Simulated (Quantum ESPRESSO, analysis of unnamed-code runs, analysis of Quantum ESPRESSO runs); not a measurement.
## Local vibrational mode of the Al-H pair in Si (PBE) (Quantum ESPRESSO)

Aim: the local vibrational mode of the Al-H pair in Si, to be set beside the measurement. Set-up: PBE, PseudoDojo 0.4.1 SR PBE standard, 32-site cell, PBE lattice, k: the single point 1/4 1/4 1/4. The model is a cell of 32 host atoms with Al put on another atom's site and H put in between. The frequencies come from force constants among the defect atom and its neighbours, with the masses of the isotopes named. Other potentials or another program check that the number doesn't hang on one set of files.

What was measured. Si-H stretch, 1H: 2201 cm⁻¹, by IR absorption (quoted in “Local vibrational modes of impurities in silicon”, 2008, M.D. McCluskey, quoting earlier work (1987)). The runs below try to reproduce this.

Calculated with Quantum ESPRESSO 7.5; Quantum ESPRESSO plane-wave DFT, PBE, PseudoDojo 0.4.1 SR PBE standard potentials; relaxation of all atoms of a defect supercell.

**1. Set-up**

The cell holds 33 atoms: 31 Si, 1 Al and 1 H. Cell: a = 9.472 Å, b = 9.472 Å, c = 9.472 Å, α = 109.5°, β = 109.5°, γ = 109.5°. It derives from Si (space group Fd-3m). Nearest the centre at fractional (0.441, 0.500, 0.500): H33 at 0.56 Å, Al11 at 1.01 Å, Si23 at 2.07 Å, Si26 at 2.59 Å, Si27 at 2.60 Å, Si32 at 2.62 Å, Si7 at 3.43 Å, Si8 at 3.44 Å.

The host's primitive cell comes from a first run (Quantum ESPRESSO plane-wave DFT, PBE, PseudoDojo 0.4.1 SR PBE standard potentials; relaxation of cell and atoms of a defect-free cell): vectors of 3.867, 3.867 and 3.867 Å. That is 20.45 Å³ an atom, 2.1 % over the diffraction cell's volume. The supercell is built on it.

**2. Relaxation, charge 0**

Every later number rests on the structure around the defect, so the atoms are relaxed at the host's lattice first.

Contents of pw.in:

```
&CONTROL
  calculation = 'relax'
  prefix = 'pwscf'
  outdir = './tmp'
  pseudo_dir = './pseudo'
  tprnfor = .true.
  disk_io = 'low'
  nstep = 70
  forc_conv_thr = 0.00039
  etot_conv_thr = 0.0001
/
&SYSTEM
  ibrav = 0
  nat = 33
  ntyp = 3
  ecutwfc = 72
  nbnd = 68
  occupations = 'smearing'
  smearing = 'fd'
  degauss = 0.00073499
  nosym = .true.
/
&ELECTRONS
  conv_thr = 3d-08
  electron_maxstep = 100
  mixing_beta = 0.5
/
&IONS
  ion_dynamics = 'bfgs'
/
ATOMIC_SPECIES
Si    28.0850 Si.upf
Al    26.9815 Al.upf
H      1.0080 H.upf
CELL_PARAMETERS angstrom
  -5.4688519894    5.4688519894    5.4688519894
   5.4688519894   -5.4688519894    5.4688519894
   5.4688519894    5.4688519894   -5.4688519894
ATOMIC_POSITIONS crystal
Si     0.0001109739   -0.0012307394    0.5013528087
Si    -0.0018779306    0.2475560598    0.2482532811
Si     0.0010851000    0.4994471384    0.0017918794
Si     0.0017850566    0.7494443095    0.7497246025
Si     0.2481268795    0.0001486490    0.2483897122
Si     0.2479161447    0.2502748906   -0.0007504799
Si     0.2480554164    0.4976755477    0.7480184733
Si     0.2486172021    0.7500502120    0.4979143314
Si     0.4980448129   -0.0017066517   -0.0000218247
Si     0.5002144428    0.2485924505    0.7480570389
Al     0.5460875187    0.4975574801    0.4980450443
Si     0.5002970855    0.7481046998    0.2502955582
Si     0.7505188279   -0.0010627413    0.7514693767
Si     0.7518791627    0.2494832028    0.4999866508
Si     0.7514329483    0.5001335797    0.2488526980
Si     0.7510089275    0.7485281668   -0.0007089771
Si     0.0022604831    0.0000988325    0.2511119200
Si     0.0008934075    0.2491458386   -0.0015431071
Si     0.0015838058    0.4993440147    0.7512696495
Si     0.0008092659    0.7499910734    0.5022338663
Si     0.2488220786    0.0011581790   -0.0009119729
Si     0.2489381920    0.2481058675    0.7475813209
Si     0.2234484937    0.4996052357    0.5018996261
Si     0.2489018671    0.7477253604    0.2498794240
Si     0.5015788191    0.0010807170    0.7492370109
Si     0.4984987240    0.2506922374    0.5007814835
Si     0.5012502870    0.4992259547    0.2514532418
Si     0.5008817134    0.7483856172    0.0001860223
Si     0.7481809497   -0.0003374484    0.4978807407
Si     0.7523621701    0.2502720357    0.2509381940
Si     0.7508006943    0.4991127760    0.0015702259
Si     0.7508784850    0.7524858351    0.7515909363
H      0.3817447966    0.4974701923    0.4991981874
K_POINTS crystal
1
0.25 0.25 0.25 1.0
```

Run with:

```sh
$ OMP_NUM_THREADS=1 mpirun -n 4 pw.x -in pw.in > pw.out
```

The program printed:

```text
This program is part of the open-source Quantum ESPRESSO suite
     for quantum simulation of materials; please cite
         "P. Giannozzi et al., J. Phys.:Condens. Matter 21 395502 (2009);
         "P. Giannozzi et al., J. Phys.:Condens. Matter 29 465901 (2017);
         "P. Giannozzi et al., J. Chem. Phys. 152 154105 (2020);
          URL
     in publications or presentations arising from this work. More details at

     Subspace diagonalization in iterative solution of the eigenvalue problem:
     a serial algorithm will be used

     --------------------
     sticks:   dense  smooth     PW     G-vecs:    dense   smooth      PW
     Min        1731    1731    457                91167    91167   12474
     Max        1733    1733    458                91168    91168   12477
     Sum        6929    6929   1829               364671   364671   49901

     Using Slab Decomposition

     bravais-lattice index     =            0
     lattice parameter (alat)  =      17.9001  a.u.
     unit-cell volume          =    4415.1463 (a.u.)^3
     number of atoms/cell      =           33
     number of atomic types    =            3
     number of electrons       =       128.00
     number of Kohn-Sham states=           68
     kinetic-energy cutoff     =      72.0000  Ry
     charge density cutoff     =     288.0000  Ry
     scf convergence threshold =      3.0E-08
     mixing beta               =       0.5000
     number of iterations used =            8  plain     mixing
     energy convergence thresh.=      1.0E-04
     force convergence thresh. =      3.9E-04
     Exchange-correlation= PBE
                           (   1   4   3   4   0   0   0)
     nstep                     =           70

     celldm(1)=  17.900109  celldm(2)=   0.000000  celldm(3)=   0.000000
     celldm(4)=   0.000000  celldm(5)=   0.000000  celldm(6)=   0.000000

     crystal axes: (cart. coord. in units of alat)
               a(1) = (  -0.577350   0.577350   0.577350 )
               a(2) = (   0.577350  -0.577350   0.577350 )
               a(3) = (   0.577350   0.577350  -0.577350 )

     reciprocal axes: (cart. coord. in units 2 pi/alat)
               b(1) = ( -0.000000  0.866025  0.866025 )
               b(2) = (  0.866025 -0.000000  0.866025 )
               b(3) = (  0.866025  0.866025  0.000000 )

     PseudoPot. # 1 for Si read from file:
     Si.upf
     Pseudo is Norm-conserving + core correction, Zval =  4.0
     Generated using ONCVPSP code by D. R. Hamann
     Using radial grid of 1510 points,  6 beta functions with:
                l(1) =   0
                l(2) =   0
                l(3) =   1
                l(4) =   1
                l(5) =   2
                l(6) =   2

     PseudoPot. # 2 for Al read from file:
     Al.upf
     Pseudo is Norm-conserving + core correction, Zval =  3.0
     Generated using ONCVPSP code by D. R. Hamann
     Using radial grid of 1876 points,  6 beta functions with:
                l(1) =   0
                l(2) =   0
                l(3) =   1
                l(4) =   1
                l(5) =   2
                l(6) =   2

     PseudoPot. # 3 for H  read from file:
     H.upf
     Pseudo is Norm-conserving, Zval =  1.0
     Generated using ONCVPSP code by D. R. Hamann
     Using radial grid of 1166 points,  3 beta functions with:
                l(1) =   0
                l(2) =   0
                l(3) =   1

     atomic species   valence    mass     pseudopotential
     Si                4.00    28.08500     Si( 1.00)
     Al                3.00    26.98150     Al( 1.00)
     H                 1.00     1.00800     H ( 1.00)

     No symmetry found

   Cartesian axes

     site n.     atom                  positions (alat units)
         1        Si     tau(   1) = (   0.2886815   0.2902308  -0.2901027  )
         2        Si     tau(   2) = (   0.2873399  -0.0006817  -0.0014868  )
         3        Si     tau(   3) = (   0.2887640  -0.2866949   0.2879479  )
         4        Si     tau(   4) = (   0.8645150   0.0011924   0.0008688  )
         5        Si     tau(   5) = (   0.0002376   0.2865782  -0.0000659  )
         6        Si     tau(   6) = (   0.0009285  -0.0017951   0.2880640  )
         7        Si     tau(   7) = (   0.5759869   0.2877504  -0.0013207  )
         8        Si     tau(   8) = (   0.5769735  -0.0020315   0.2891099  )
         9        Si     tau(   9) = (  -0.2885442   0.2885190   0.2865736  )
        10        Si     tau(  10) = (   0.2866169   0.5771650   0.0004329  )
        11        Al     tau(  11) = (   0.2595276   0.3155653   0.3150023  )
        12        Si     tau(  12) = (   0.2875800   0.0014364   0.5762569  )
        13        Si     tau(  13) = (  -0.0000648   0.8677869  -0.0011624  )
        14        Si     tau(  14) = (  -0.0013910   0.5787259   0.2894694  )
        15        Si     tau(  15) = (  -0.0014126   0.2887629   0.5789171  )
        16        Si     tau(  16) = (  -0.0018416   0.0010229   0.8661675  )
        17        Si     tau(  17) = (   0.1437315   0.1462276  -0.1436174  )
[...]
25        Si     tau(  25) = (   0.1436095   0.7215349  -0.1423616  )
        26        Si     tau(  26) = (   0.1460552   0.4321975   0.1434193  )
        27        Si     tau(  27) = (   0.1440078   0.1463453   0.4324486  )
        28        Si     tau(  28) = (   0.1430038  -0.1427890   0.7211574  )
        29        Si     tau(  29) = (  -0.1447057   0.7196089   0.1443161  )
        30        Si     tau(  30) = (  -0.1450026   0.4347611   0.4339919  )
        31        Si     tau(  31) = (  -0.1444055   0.1462187   0.7207313  )
        32        Si     tau(  32) = (   0.4348592   0.4330032   0.4340366  )
        33        H      tau(  33) = (   0.3550263   0.2213981   0.2194028  )

     number of k points=     1  Fermi-Dirac smearing, width (Ry)=  0.0007
                       cart. coord. in units 2pi/alat
        k(    1) = (   0.4330127   0.4330127   0.4330127), wk =   2.0000000

     Dense  grid:   364671 G-vectors     FFT dimensions: ( 100, 100, 100)

     Initial potential from superposition of free atoms

     starting charge     127.9785, renormalised to     128.0000
     Starting wfcs are  129 randomized atomic wfcs

     Self-consistent Calculation

     iteration #  1     ecut=    72.00 Ry     beta= 0.50
     Davidson diagonalization with overlap
     ethr =  1.00E-02,  avg # of iterations =  3.0

     Threshold (ethr) on eigenvalues was too large:
     Diagonalizing with lowered threshold

     Davidson diagonalization with overlap
     ethr =  6.91E-04,  avg # of iterations =  2.0

[...]
NEW-OLD atomic charge density approx. for the potential

     Self-consistent Calculation

[... 123 further cycles ...]
     iteration #  7     ecut=    72.00 Ry     beta= 0.50
     Davidson diagonalization with overlap
     ethr =  2.39E-12,  avg # of iterations =  1.0

     total energy              =    -267.87018250 Ry
     estimated scf accuracy    <          1.5E-09 Ry

     iteration #  8     ecut=    72.00 Ry     beta= 0.50
     Davidson diagonalization with overlap
     ethr =  1.18E-12,  avg # of iterations =  3.0

     End of self-consistent calculation

          k = 0.4330 0.4330 0.4330 ( 45628 PWs)   bands (ev):

    -5.1725  -5.0646  -5.0642  -4.8777  -3.5221  -3.2305  -3.2303  -3.1893
    -3.1890  -3.1758  -3.1751  -3.1746  -3.1713  -3.0673  -3.0667  -2.4923
    -0.7150  -0.3909  -0.3903  -0.3855  -0.3548  -0.3542  -0.3369  -0.3366
    -0.3357  -0.1236  -0.1233   0.1877   1.8007   2.1213   2.1215   2.1586
     2.2791   2.4304   2.4307   2.4714   2.5231   2.5357   2.5359   2.5620
     2.5621   2.7743   2.8304   2.8306   3.6743   3.7273   3.7278   3.7822
     3.7992   3.7997   3.8062   3.8783   3.8788   3.9183   4.2354   4.2358
     5.1491   5.1960   5.1965   5.2352   5.2360   5.2509   5.6135   5.6143
     7.2251   7.4047   7.4435   7.4437

     the Fermi energy is     5.9416 ev

!    total energy              =    -267.87018250 Ry
     estimated scf accuracy    <          5.9E-11 Ry
     smearing contrib. (-TS)   =      -0.00000000 Ry
     internal energy E=F+TS    =    -267.87018250 Ry

     The total energy is F=E-TS. E is the sum of the following terms:
     one-electron contribution =      75.35880350 Ry
     hartree contribution      =      18.87231747 Ry
     xc contribution           =     -98.74121168 Ry
     ewald contribution        =    -263.36009178 Ry

     convergence has been achieved in   8 iterations

     Forces acting on atoms (cartesian axes, Ry/au):

[...]
Total force =     0.001764     Total SCF correction =     0.000013
     Energy error            =      8.0E-06 Ry
     Gradient error          =      5.4E-04 Ry/Bohr

     number of scf cycles    =  17
     number of bfgs steps    =  16

     energy             old  =    -267.8701744945 Ry
     energy             new  =    -267.8701825002 Ry

     CASE: energy            _new < energy            _old

     new trust radius        =       0.0025865913 bohr
     new conv_thr            =       0.0000000003 Ry

ATOMIC_POSITIONS (crystal)
[...]
NEW-OLD atomic charge density approx. for the potential

     Self-consistent Calculation

     iteration #  1     ecut=    72.00 Ry     beta= 0.50
     Davidson diagonalization with overlap
     ethr =  1.00E-06,  avg # of iterations =  2.0

     Threshold (ethr) on eigenvalues was too large:
     Diagonalizing with lowered threshold

     Davidson diagonalization with overlap
     ethr =  6.00E-10,  avg # of iterations =  8.0

     total energy              =    -267.87018661 Ry
     estimated scf accuracy    <       0.00000127 Ry

     iteration #  2     ecut=    72.00 Ry     beta= 0.50
     Davidson diagonalization with overlap
     ethr =  9.90E-10,  avg # of iterations =  2.0

     total energy              =    -267.87018668 Ry
     estimated scf accuracy    <       0.00000025 Ry

     iteration #  3     ecut=    72.00 Ry     beta= 0.50
     Davidson diagonalization with overlap
     ethr =  1.97E-10,  avg # of iterations =  2.0

     total energy              =    -267.87018671 Ry
     estimated scf accuracy    <       0.00000006 Ry

     iteration #  4     ecut=    72.00 Ry     beta= 0.50
     Davidson diagonalization with overlap
     ethr =  4.51E-11,  avg # of iterations =  2.0

     total energy              =    -267.87018672 Ry
     estimated scf accuracy    <          4.1E-09 Ry

     iteration #  5     ecut=    72.00 Ry     beta= 0.50
     Davidson diagonalization with overlap
     ethr =  3.23E-12,  avg # of iterations =  5.0

     total energy              =    -267.87018672 Ry
     estimated scf accuracy    <          4.0E-09 Ry

     iteration #  6     ecut=    72.00 Ry     beta= 0.50
     Davidson diagonalization with overlap
     ethr =  3.14E-12,  avg # of iterations =  3.0

     total energy              =    -267.87018672 Ry
     estimated scf accuracy    <          3.4E-10 Ry

     iteration #  7     ecut=    72.00 Ry     beta= 0.50
     Davidson diagonalization with overlap
     ethr =  2.64E-13,  avg # of iterations =  4.0

     total energy              =    -267.87018672 Ry
     estimated scf accuracy    <          6.8E-10 Ry

     iteration #  8     ecut=    72.00 Ry     beta= 0.50
     Davidson diagonalization with overlap
     ethr =  2.64E-13,  avg # of iterations =  3.0

     End of self-consistent calculation

          k = 0.4330 0.4330 0.4330 ( 45628 PWs)   bands (ev):

    -5.1726  -5.0647  -5.0643  -4.8773  -3.5215  -3.2311  -3.2309  -3.1896
    -3.1893  -3.1757  -3.1746  -3.1743  -3.1714  -3.0668  -3.0664  -2.4923
    -0.7151  -0.3906  -0.3904  -0.3858  -0.3546  -0.3545  -0.3368  -0.3367
    -0.3359  -0.1236  -0.1233   0.1886   1.8006   2.1214   2.1216   2.1586
     2.2792   2.4303   2.4305   2.4713   2.5232   2.5356   2.5359   2.5622
     2.5624   2.7745   2.8303   2.8304   3.6741   3.7271   3.7275   3.7819
     3.7993   3.7997   3.8063   3.8788   3.8791   3.9183   4.2357   4.2359
     5.1491   5.1959   5.1961   5.2354   5.2359   5.2507   5.6138   5.6140
     7.2247   7.4044   7.4433   7.4435

     the Fermi energy is     5.9415 ev

!    total energy              =    -267.87018672 Ry
     estimated scf accuracy    <          7.0E-12 Ry
     smearing contrib. (-TS)   =      -0.00000000 Ry
     internal energy E=F+TS    =    -267.87018672 Ry

     The total energy is F=E-TS. E is the sum of the following terms:
     one-electron contribution =      75.35796710 Ry
     hartree contribution      =      18.87273831 Ry
     xc contribution           =     -98.74120893 Ry
     ewald contribution        =    -263.35968320 Ry

     convergence has been achieved in   8 iterations

     Forces acting on atoms (cartesian axes, Ry/au):

[...]
atom   26 type  1   force =    -0.00015144    0.00009316   -0.00004140
     atom   27 type  1   force =    -0.00006266   -0.00001101    0.00009336
     atom   28 type  1   force =    -0.00001210   -0.00010167    0.00003095
     atom   29 type  1   force =     0.00012283   -0.00007706    0.00021437
     atom   30 type  1   force =     0.00003570    0.00004674    0.00006296
     atom   31 type  1   force =     0.00009553    0.00019296   -0.00002608
     atom   32 type  1   force =     0.00007638    0.00010012    0.00010584
     atom   33 type  3   force =    -0.00008963    0.00003194   -0.00008145

     Total force =     0.001143     Total SCF correction =     0.000004
     Energy error            =      4.2E-06 Ry
     Gradient error          =      2.4E-04 Ry/Bohr

     bfgs converged in  18 scf cycles and  17 bfgs steps
     (criteria: energy <  1.0E-04 Ry, force <  3.9E-04 Ry/Bohr)

     End of BFGS Geometry Optimization

     Final energy             =    -267.8701867190 Ry

     File ./tmp/pwscf.bfgs deleted, as requested
Begin final coordinates

ATOMIC_POSITIONS (crystal)
[...]
Si               0.5010874693        0.2351518030        0.4999055832
Si               0.5009629154        0.4993973039        0.2355779928
Si               0.5018769557        0.7517317245       -0.0000245379
Si               0.7524306156       -0.0027392551        0.4998807703
Si               0.7457142324        0.2477727593        0.2482927754
Si               0.7523571146        0.4993279678       -0.0021433674
Si               0.7652446554        0.7637207132        0.7642204816
H                0.3682786029        0.4972012218        0.4990316025
End final coordinates

=------------------------------------------------------------------------------=
   JOB DONE.
=------------------------------------------------------------------------------=
```

Wall time 6.4 min (4 MPI ranks of Intel Xeon Platinum 8375C at 2.90GHz (Ice Lake), shared host); peak memory 1.2 GiB.

The steps of the relaxation:

| step | energy less that of the first step (eV) |
| --- | --- |
| 0 | 0.0000 |
| 1 | -0.3153 |
| 2 | -0.5144 |
| 3 | -0.6003 |
| 4 | -0.6244 |
| 5 | -0.6403 |
| 6 | -0.6452 |
| 7 | -0.6476 |
| 8 | -0.6494 |
| 9 | -0.6511 |
| 10 | -0.6521 |
| 11 | -0.6526 |
| 12 | -0.6528 |
| 13 | -0.6530 |
| 14 | -0.6531 |
| 15 | -0.6532 |
| 16 | -0.6533 |
| 17 | -0.6534 |

The atoms that moved most (Å):

| atom | dx | dy | dz | length |
| --- | --- | --- | --- | --- |
| Si26 | -0.104 | 0.094 | -0.066 | 0.155 |
| Si27 | -0.084 | -0.089 | 0.086 | 0.150 |
| H33 | 0.071 | -0.073 | -0.074 | 0.126 |
| Si32 | 0.052 | 0.086 | 0.071 | 0.123 |
| Si23 | 0.057 | -0.079 | -0.061 | 0.115 |
| Si7 | 0.062 | 0.035 | -0.044 | 0.083 |
| Si2 | -0.014 | -0.045 | -0.043 | 0.064 |
| Si8 | 0.051 | -0.030 | 0.017 | 0.061 |

Final coordinates:

```xyz
33
Lattice="-5.4689 5.4689 5.4689 5.4689 -5.4689 5.4689 5.4689 5.4689 -5.4689" Properties=species:S:1:pos:R:3 pbc="T T T"
Si    2.7274    2.7403   -2.7338
Si    2.7077   -0.0514   -0.0568
Si    2.7282   -2.7283    2.7339
Si    8.2170    0.0376    0.0323
Si   -0.0281    2.7463   -0.0147
Si   -0.0284   -0.0089    2.7403
Si    5.5178    2.7602   -0.0563
Si    5.5162   -0.0489    2.7552
Si   -2.7420    2.7388    2.7335
Si    2.7212    5.4959   -0.0146
Al    2.4620    3.0060    3.0013
Si    2.7212   -0.0095    5.4909
Si    0.0084    8.2154    0.0222
Si   -0.0402    5.5076    2.7135
Si   -0.0393    2.7192    5.5012
Si    0.0079    0.0277    8.2094
Si    1.3652    1.3926   -1.3735
Si    1.3654   -1.3679    1.3873
Si    6.8546    1.3638   -1.3928
Si    6.8535   -1.3861    1.3588
Si   -1.3733    1.3939    1.3878
Si    4.0750    4.1027   -1.3739
Si    4.3118    1.1552    1.1484
Si    4.0747   -1.3681    4.0970
Si    1.3665    6.8614   -1.3714
Si    1.2795    4.1883    1.2925
Si    1.2798    1.2969    4.1825
Si    1.3663   -1.3666    6.8559
Si   -1.3961    6.8637    1.3662
Si   -1.3653    4.0810    4.0754
Si   -1.3955    1.3721    6.8570
Si    4.1711    4.1877    4.1823
H     3.4342    2.0241    2.0041
```

Neighbours of the ideal centre at the end:

| atom | distance (Å) |
| --- | --- |
| H33 | 0.681 |
| Al11 | 1.023 |
| Si23 | 2.183 |
| Si32 | 2.742 |
| Si27 | 2.743 |
| Si26 | 2.749 |
| Si8 | 3.499 |
| Si7 | 3.506 |
| Si2 | 3.508 |

Neighbours of the added atoms: H33: Si23 1.50, Al11 1.70, Si2 3.01 Å.

(Continued in part 2 of 2.)

[Logs are printed without paths, hosts, clocks, repeated set-up lines and the standing remarks that a program may print on its own settings, such as how far it seeks lower states.]

[Hosts, paths, dates, database ids (printed as entryN), source tags and the programs' standing remarks are cut or masked in the printed files.]

[For some hosts the program warned that the k-mesh of the response run may be too coarse for force constants and the static dielectric constant; such warnings are not shown here.]
